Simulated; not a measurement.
# Ionic part of the dielectric constant of CsH, mode by mode

These are results of DFT PBEsol, scalar-relativistic, plane waves, PAW, not measurements. Settings: 420 eV plane-wave cutoff, Γ-centred 8×8×8 mesh, fixed occupations. No spin polarisation. Phonons by linear response, acoustic sum rule imposed.

It takes space group Fm-3m (No. 225, cubic). Conventional cell: a = 6.204 Å, b = 6.204 Å, c = 6.204 Å, α = 90.00°, β = 90.00°, γ = 90.00°. Cs (site symmetry m-3m) has 6 H at 3.10 Å as nearest neighbours. Around H (site symmetry m-3m) lie 6 Cs at 3.10 Å.

The cell is the ideal cubic rocksalt prototype. Spin–orbit coupling is left out, which matters for heavy elements.

The primitive cell has V = 59.71 Å³ and ε∞,zz = 3.347. Each polar mode adds Δε = (4.92064×10⁷/V)·S/ν² along z, with S its oscillator strength in e²/amu, ν in cm⁻¹ and V in Å³.

Task: From these modes, find each Δε and ε0,zz.
```
ν (cm⁻¹) S_zz (e²/amu)
   419.4          1.291
```

Result:
```tsv
ν (cm⁻¹)	Δε
419.4	6.05
```

The sum is 6.046, so ε0,zz = 9.39; the run's tensor has 9.39.

Task: Where do the longitudinal modes lie for a wave vector along z?

Result: At 703 cm⁻¹. The Lyddane–Sachs–Teller product Π(ν_LO/ν_TO)² = 2.81 matches ε0/ε∞ = 2.81.

The PBEsol phonon run behind this took 49 s on one thread (processor not recorded). Launch command: `dft run input.yaml --threads 1 --pin off --max-ram 1228MiB --backend cpu --events-out ev --progress --plain --runs-dir out`. The program was a development build.
